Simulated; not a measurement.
# Be: one cell under several functionals

How much do pressure and electronic structure of Be hang on the functional? The cell is held and solved under LDA, PBEsol, r²SCAN.

Program: an electronic-structure code. Level of theory: DFT, scalar-relativistic, functionals as named in each step. These are calculated values, not measurements.

1 further run of the same task is left out (it didn't finish).

**1. Starting point**

The structure is cubic, space group Fm-3m (No. 225). The conventional cell has a = 3.158 Å, b = 3.158 Å, c = 3.158 Å, α = 90.00°, β = 90.00°, γ = 90.00°. Be (site symmetry m-3m) is surrounded by 12 Be at 2.23 Å.

As a file:

```
CELL_PARAMETERS angstrom
0.00000 1.57895 1.57895
1.57895 0.00000 1.57895
1.57895 1.57895 0.00000
ATOMIC_POSITIONS crystal
Be 0.00000 0.00000 0.00000
```

**2. LDA, LAPW**

input.yaml reads:

```yaml
crystal:
  lattice:
    - [0.0, 1.5789469876, 1.5789469876]
    - [1.5789469876, 0.0, 1.5789469876]
    - [1.5789469876, 1.5789469876, 0.0]
  atoms:
    - { symbol: Be, position: [0.0, 0.0, 0.0] }
kpoints:
  mp_grid: { grid: [20, 20, 20] }
  band_path:
    path:
      - [0.0, 0.0, 0.0]
      - [0.5, 0.0, 0.5]
      - [0.625, 0.25, 0.625]
      - [0.375, 0.375, 0.75]
      - [0.0, 0.0, 0.0]
      - [0.5, 0.5, 0.5]
      - [0.5, 0.25, 0.75]
      - [0.5, 0.0, 0.5]
    npoints: 5
scf:
  occupations: { method: fermi_dirac, width: 0.08 }
hamiltonian:
  xc: lda
  pseudopotentials: { kind: all_electron, lapw: { basis_error: 0.0005 } }
output:
  forces: true
  stress: true
  eigenvalues: true
```

Started as:

```console
$ dft run input.yaml --threads 1 --pin off --max-ram 2048MiB --backend cpu --events-out ev --progress --plain --runs-dir out
```

The log of the run, cut to the lines that bear on the results:

```text
LAPW: plane waves up to 6.472 Å⁻¹, error target 5.0e-4 eV per atom; small_component_spin mean_spin; Be in spheres of 1.116 Å, 4 of its electrons in bands, Dirac shells []
[...]
Pseudopotentials: kind: all_electron
Pseudopotential: Be, LAPW, valence charge 4, Koelling and Harmon's equation, gaussian nucleus
Functional definition: SPW92
[...]
Crystal: 1 atoms, lattice volume = 7.873 Å³
Basis set: ecut = 159.60100511278168 eV, 27 PW (Γ), exchange–correlation at level 2
Bands: 6, of which v1, the nominal top of the filled ones, is band 2 counted from 1 (1 counted from 0)
Symmetry: 48 space group operations
Space group: Fm-3m (ITA 225), of the structure as read, at distance tolerance 2.0e-5 Å
k-points: 256 of 8000
[...]
SCF iter   1: F=—  HF=-397.337395 eV  |F-HF|=—  |Δ(HF+E_count)|=         —  Δρ=3.72e-3  dr2=5.38e-4  ethr=1.31e-5  ⟨swp⟩=3.9  Hψ=14284  notcnv=0
[...]
SCF iter   4: F=-397.331096 eV  HF=-397.331096 eV  |F-HF|=5.05e-9  |Δ(HF+E_count)|=   1.55e-6  Δρ=9.10e-6  dr2=2.27e-9  ethr=2.52e-8  ⟨swp⟩=2.0  Hψ=4376  notcnv=0
[...]
NSCF: frozen V_eff on 36 k-points
SCF converged after 4 iterations
Free energy (F): -397.331096 eV
[...]
E sigma→0 (E₀):  -397.330167 eV
Entropy (-TS):   -0.001858 eV (-1.858 meV/atom)
Fermi energy:    8.955892 eV
[...]
--- Forces (eV/Å), atoms counted from 1 ---
  atom   1  Be     0.00000000    -0.00000000     0.00000000
[...]
--- Stress (GPa, compression-positive) ---
       -5.966119       0.000000       0.000000
        0.000000      -5.966119       0.000000
        0.000000       0.000000      -5.966119
  P = ⅓ Tr σ = -5.9661 GPa (-59.661 kbar)
--- Band table (eV; the first three rows and the last of 256) ---
  k-point 0: bands = ["-90.0487", "-2.7547", "28.0611", "28.0611", "28.0611", "38.1570"]
[...]
```

It took 3.5 s on 1 thread of Arm Neoverse V2, shared host.

This run gives: pressure -5.97 GPa; no gap.

**3. LDA, PAW**

input.yaml, as its differences from that of step 2:

```diff
@@ -24,3 +24,3 @@
   xc: lda
-  pseudopotentials: { kind: all_electron, lapw: { basis_error: 0.0005 } }
+  pseudopotentials: { kind: paw }
 output:
@@ -29 +29,2 @@
   eigenvalues: true
+  efg: { contact_densities: true }
```

Started as:

```console
$ dft run input.yaml --threads 1 --pin off --max-ram 2048MiB --backend cpu --events-out ev --progress --plain --runs-dir out
```

The log of the run, cut to the lines that bear on the results:

```text
[...]
Pseudopotentials: kind: paw
Pseudopotential: Be, paw, valence charge 2, recommended cutoff 420 eV (normal)
[... 1 set-up line as earlier in the session ...]
[...]
Crystal: 1 atoms, lattice volume = 7.873 Å³
Basis set: ecut = 420 eV, 169 PW (Γ)
Bands: 5, of which v1, the nominal top of the filled ones, is band 1 counted from 1 (0 counted from 0)
[... 2 set-up lines as earlier in the session ...]
k-points: 256 of 8000
[...]
SCF iter   1: F=—  HF=-88.152128 eV  |F-HF|=—  |Δ(HF+E_count)|=         —  Δρ=2.65e-3  dr2=3.16e-4  ethr=1.77e-3  ⟨swp⟩=4.9  Hψ=12096  notcnv=0
[...]
SCF iter   6: F=-88.151999 eV  HF=-88.151999 eV  |F-HF|=2.84e-14  |Δ(HF+E_count)|=  1.42e-14  Δρ=2.74e-9  dr2=3.64e-16  ethr=1.00e-12  ⟨swp⟩=1.0  Hψ=3080  notcnv=0
[...]
NSCF: frozen V_eff on 36 k-points
SCF converged after 6 iterations
Free energy (F): -88.151999 eV
[...]
E sigma→0 (E₀):  -88.151068 eV
Entropy (-TS):   -0.001862 eV (-1.862 meV/atom)
Fermi energy:    8.454890 eV
[...]
--- Forces (eV/Å), atoms counted from 1 ---
  atom   1  Be     0.00000000     0.00000000     0.00000000
[...]
--- Stress (GPa, compression-positive) ---
       -5.877154       0.000000       0.000000
       -0.000000      -5.877154       0.000000
        0.000000      -0.000000      -5.877154
  P = ⅓ Tr σ = -5.8772 GPa (-58.772 kbar)
--- PAW observables at the nuclei: V_zz in 10²¹ V/m², potentials from the cell's mean, atoms counted from 1 ---
  atom   1  Be V_zz =    -0.000000   η = 0.0000   by run symmetry: forbidden
            electrostatic potential = -242.660406 V   contact ρ = 232.045584 e/Å³
--- Band table (eV; the first three rows and the last of 256) ---
  k-point 0: bands = ["-3.2583", "27.5599", "27.5599", "27.5599", "37.6189"]
[...]
```

Wall time 1.5 s (1 thread of Arm Neoverse V2, shared host).

Result: pressure -5.88 GPa; no gap.

**4. PBEsol, LAPW**

input.yaml, as its differences from that of step 3:

```diff
@@ -23,4 +23,4 @@
 hamiltonian:
-  xc: lda
-  pseudopotentials: { kind: paw }
+  xc: pbesol
+  pseudopotentials: { kind: all_electron, lapw: { basis_error: 0.0005 } }
 output:
@@ -29,2 +29 @@
   eigenvalues: true
-  efg: { contact_densities: true }
```

Started as:

```console
$ dft run input.yaml --threads 1 --pin off --max-ram 2048MiB --backend cpu --events-out ev --progress --plain --runs-dir out
```

The log of the run, cut to the lines that bear on the results:

```text
LAPW: plane waves up to 6.469 Å⁻¹, error target 5.0e-4 eV per atom; small_component_spin mean_spin; Be in spheres of 1.116 Å, 4 of its electrons in bands, Dirac shells []
[...]
[... 2 set-up lines as earlier in the session ...]
Functional definition: PBEsol
[...]
Crystal: 1 atoms, lattice volume = 7.873 Å³
Basis set: ecut = 159.42327121516345 eV, 27 PW (Γ), exchange–correlation at level 2
Bands: 6, of which v1, the nominal top of the filled ones, is band 2 counted from 1 (1 counted from 0)
[... 2 set-up lines as earlier in the session ...]
k-points: 256 of 8000
[...]
SCF iter   1: F=—  HF=-399.430189 eV  |F-HF|=—  |Δ(HF+E_count)|=         —  Δρ=3.58e-3  dr2=4.68e-4  ethr=1.13e-5  ⟨swp⟩=3.9  Hψ=14340  notcnv=0
[...]
SCF iter   4: F=-399.424917 eV  HF=-399.424917 eV  |F-HF|=7.81e-9  |Δ(HF+E_count)|=   2.37e-6  Δρ=7.20e-6  dr2=1.49e-9  ethr=1.66e-8  ⟨swp⟩=2.0  Hψ=4375  notcnv=0
[...]
NSCF: frozen V_eff on 36 k-points
SCF converged after 4 iterations
Free energy (F): -399.424917 eV
[...]
E sigma→0 (E₀):  -399.423779 eV
Entropy (-TS):   -0.002275 eV (-2.275 meV/atom)
Fermi energy:    9.110345 eV
[...]
--- Forces (eV/Å), atoms counted from 1 ---
  atom   1  Be     0.00000000     0.00000000    -0.00000000
[...]
--- Stress (GPa, compression-positive) ---
       -1.267006       0.000000      -0.000000
        0.000000      -1.267006       0.000000
       -0.000000       0.000000      -1.267006
  P = ⅓ Tr σ = -1.2670 GPa (-12.670 kbar)
--- Band table (eV; the first three rows and the last of 256) ---
  k-point 0: bands = ["-90.5703", "-2.7205", "28.5814", "28.5814", "28.5814", "38.2413"]
[...]
```

Wall time 3 s (1 thread of Arm Neoverse V2, shared host).

This run gives: pressure -1.27 GPa; no gap.

**5. PBEsol, PAW**

input.yaml, as its differences from that of step 4:

```diff
@@ -24,3 +24,3 @@
   xc: pbesol
-  pseudopotentials: { kind: all_electron, lapw: { basis_error: 0.0005 } }
+  pseudopotentials: { kind: paw }
 output:
@@ -29 +29,6 @@
   eigenvalues: true
+  efg: { contact_densities: true }
+  write_density: true
+  write_potential: true
+  elf: true
+  volumetric_format: npy
```

Started as:

```console
$ dft run input.yaml --threads 1 --pin off --max-ram 2048MiB --backend cpu --events-out ev --progress --plain --runs-dir out
```

The log of the run, cut to the lines that bear on the results:

```text
[...]
[... 3 set-up lines as earlier in the session ...]
[...]
Crystal: 1 atoms, lattice volume = 7.873 Å³
Basis set: ecut = 420 eV, 169 PW (Γ), exchange–correlation on 30×30×30 points (8 copies of the dense FFT grid, shifted against one another)
Bands: 5, of which v1, the nominal top of the filled ones, is band 1 counted from 1 (0 counted from 0)
[... 2 set-up lines as earlier in the session ...]
k-points: 256 of 8000
[...]
SCF iter   1: F=—  HF=-90.271474 eV  |F-HF|=—  |Δ(HF+E_count)|=         —  Δρ=1.24e-3  dr2=5.99e-5  ethr=1.77e-3  ⟨swp⟩=4.7  Hψ=11891  notcnv=0
[...]
SCF iter   6: F=-90.271408 eV  HF=-90.271408 eV  |F-HF|=0.00e0  |Δ(HF+E_count)|=  1.99e-13  Δρ=3.89e-9  dr2=5.41e-16  ethr=1.00e-12  ⟨swp⟩=2.3  Hψ=3417  notcnv=0
[...]
NSCF: frozen V_eff on 36 k-points
SCF converged after 6 iterations
Free energy (F): -90.271408 eV
[...]
E sigma→0 (E₀):  -90.270271 eV
Entropy (-TS):   -0.002274 eV (-2.274 meV/atom)
Fermi energy:    8.615317 eV
[...]
--- Forces (eV/Å), atoms counted from 1 ---
  atom   1  Be     0.00000000    -0.00000000     0.00000000
[...]
--- Stress (GPa, compression-positive) ---
       -1.167896       0.000000      -0.000000
       -0.000000      -1.167896       0.000000
       -0.000000      -0.000000      -1.167896
  P = ⅓ Tr σ = -1.1679 GPa (-11.679 kbar)
--- PAW observables at the nuclei: V_zz in 10²¹ V/m², potentials from the cell's mean, atoms counted from 1 ---
  atom   1  Be V_zz =    +0.000000   η = 0.0000   by run symmetry: forbidden
            electrostatic potential = -242.558066 V   contact ρ = 235.523763 e/Å³
--- Band table (eV; the first three rows and the last of 256) ---
  k-point 0: bands = ["-3.2161", "28.0828", "28.0828", "28.0828", "37.7020"]
[...]
```

Wall time 1.6 s (1 thread of Arm Neoverse V2, shared host).

This run gives: pressure -1.17 GPa; no gap.

**6. r²SCAN, LAPW**

input.yaml, as its differences from that of step 5:

```diff
@@ -23,4 +23,4 @@
 hamiltonian:
-  xc: pbesol
-  pseudopotentials: { kind: paw }
+  xc: r2scan
+  pseudopotentials: { kind: all_electron, lapw: { basis_error: 0.0005 } }
 output:
@@ -29,6 +29 @@
   eigenvalues: true
-  efg: { contact_densities: true }
-  write_density: true
-  write_potential: true
-  elf: true
-  volumetric_format: npy
```

Started as:

```console
$ dft run input.yaml --threads 1 --pin off --max-ram 2048MiB --backend cpu --events-out ev --progress --plain --runs-dir out
```

The log of the run, cut to the lines that bear on the results:

```text
LAPW: plane waves up to 6.461 Å⁻¹, error target 5.0e-4 eV per atom; small_component_spin mean_spin; Be in spheres of 1.116 Å, 4 of its electrons in bands, Dirac shells []
[...]
[... 2 set-up lines as earlier in the session ...]
Functional definition: r2SCAN
[...]
Crystal: 1 atoms, lattice volume = 7.873 Å³
Basis set: ecut = 159.02717998698913 eV, 27 PW (Γ), exchange–correlation at level 3
Bands: 6, of which v1, the nominal top of the filled ones, is band 2 counted from 1 (1 counted from 0)
[... 2 set-up lines as earlier in the session ...]
k-points: 256 of 8000
[...]
SCF iter   1: F=—  HF=-402.417724 eV  |F-HF|=—  |Δ(HF+E_count)|=         —  Δρ=4.09e-3  dr2=4.73e-4  dr2_τ=1.03e-3  ethr=1.15e-5  ⟨swp⟩=3.9  Hψ=14267  notcnv=0
[...]
the basis was enlarged: its passes take 204.9 KiB over the memory plan, 1 of 1 planned eigensolver slots
SCF iter   5: F=-402.414320 eV  HF=-402.414320 eV  |F-HF|=3.16e-8  |Δ(HF+E_count)|=   2.00e-6  Δρ=2.87e-6  dr2=4.19e-10  dr2_τ=3.54e-11  ethr=1.30e-9  ⟨swp⟩=2.1  Hψ=4397  notcnv=0
[...]
NSCF: frozen V_eff on 36 k-points
SCF converged after 5 iterations
Free energy (F): -402.414320 eV
[...]
E sigma→0 (E₀):  -402.412964 eV
Entropy (-TS):   -0.002712 eV (-2.712 meV/atom)
Fermi energy:    9.237922 eV
[...]
--- Forces (eV/Å), atoms counted from 1 ---
  atom   1  Be     0.00000000    -0.00000000    -0.00000000
[...]
--- Stress (GPa, compression-positive) ---
        0.226595      -0.000000      -0.000000
       -0.000000       0.226595       0.000000
       -0.000000       0.000000       0.226595
  P = ⅓ Tr σ = 0.2266 GPa (2.266 kbar)
--- Band table (eV; the first three rows and the last of 256) ---
  k-point 0: bands = ["-93.8216", "-3.5083", "30.4112", "30.4112", "30.4112", "39.8160"]
[...]
```

It took 3.8 s on 1 thread of Arm Neoverse V2, shared host.

Read from it: pressure 0.23 GPa; no gap.

**7. r²SCAN, PAW**

input.yaml, as its differences from that of step 6:

```diff
@@ -24,3 +24,3 @@
   xc: r2scan
-  pseudopotentials: { kind: all_electron, lapw: { basis_error: 0.0005 } }
+  pseudopotentials: { kind: paw }
 output:
@@ -29 +29,2 @@
   eigenvalues: true
+  efg: { contact_densities: true }
```

Started as:

```console
$ dft run input.yaml --threads 1 --pin off --max-ram 2048MiB --backend cpu --events-out ev --progress --plain --runs-dir out
```

The log of the run, cut to the lines that bear on the results:

```text
[...]
[... 1 set-up line as earlier in the session ...]
Pseudopotential: Be, paw, valence charge 2, recommended cutoff 500 eV (meta_gga)
[... 1 set-up line as earlier in the session ...]
[...]
Crystal: 1 atoms, lattice volume = 7.873 Å³
Basis set: ecut = 500 eV, 181 PW (Γ), exchange–correlation on 72×72×72 points (64 copies of the dense FFT grid, shifted against one another)
Bands: 5, of which v1, the nominal top of the filled ones, is band 1 counted from 1 (0 counted from 0)
[... 2 set-up lines as earlier in the session ...]
k-points: 256 of 8000
[...]
SCF iter   1: F=—  HF=-93.247788 eV  |F-HF|=—  |Δ(HF+E_count)|=         —  Δρ=3.64e-3  dr2=7.59e-4  dr2_τ=2.98e-2  ethr=1.77e-3  ⟨swp⟩=4.9  Hψ=12467  notcnv=0
[...]
SCF iter   6: F=-93.252350 eV  HF=-93.252350 eV  |F-HF|=2.27e-10  |Δ(HF+E_count)|=   1.22e-8  Δρ=5.32e-6  dr2=1.57e-9  dr2_τ=7.02e-12  ethr=5.00e-9  ⟨swp⟩=3.9  Hψ=5262  notcnv=0
[...]
NSCF: frozen V_eff on 36 k-points
SCF converged after 6 iterations
Free energy (F): -93.252350 eV
[...]
E sigma→0 (E₀):  -93.250996 eV
Entropy (-TS):   -0.002709 eV (-2.709 meV/atom)
Fermi energy:    8.748683 eV
[...]
--- Forces (eV/Å), atoms counted from 1 ---
  atom   1  Be     0.00000000     0.00000000    -0.00000000
[...]
--- Stress (GPa, compression-positive) ---
        0.188384       0.000000      -0.000000
        0.000000       0.188384      -0.000000
       -0.000000      -0.000000       0.188384
  P = ⅓ Tr σ = 0.1884 GPa (1.884 kbar)
--- PAW observables at the nuclei: V_zz in 10²¹ V/m², potentials from the cell's mean, atoms counted from 1 ---
  atom   1  Be V_zz =    +0.000000   η = 0.0000   by run symmetry: forbidden
            electrostatic potential = -242.348159 V   contact ρ = 237.595014 e/Å³
--- Band table (eV; the first three rows and the last of 256) ---
  k-point 0: bands = ["-3.9963", "29.9308", "29.9308", "29.9308", "39.2534"]
[...]
```

Run time: 2.7 s. Hardware: 1 thread of Arm Neoverse V2, shared host.

Read from it: pressure 0.19 GPa; no gap.

**8. Functionals side by side**

```
         run  pressure (GPa)  SCF cycles, all passes   time
   LDA, LAPW           -5.97                       4  3.5 s
    LDA, PAW           -5.88                       6  1.5 s
PBEsol, LAPW           -1.27                       4    3 s
 PBEsol, PAW           -1.17                       6  1.6 s
r²SCAN, LAPW            0.23                       5  3.8 s
 r²SCAN, PAW            0.19                       6  2.7 s
```

**9. Outcome**

```
               quantity      value
   pressure, LDA (LAPW)  -5.97 GPa
pressure, PBEsol (LAPW)  -1.27 GPa
pressure, r²SCAN (LAPW)   0.23 GPa
```

At the same cell the pressure rises in the order LDA (-6.0 GPa) < PBEsol (-1.3 GPa) < r²SCAN (0.2 GPa) (LAPW): the lower it is, the smaller the cell that the functional wants. Over the pairs set side by side here (LDA, PBEsol, r²SCAN), PAW stays within 0.10 GPa of LAPW.
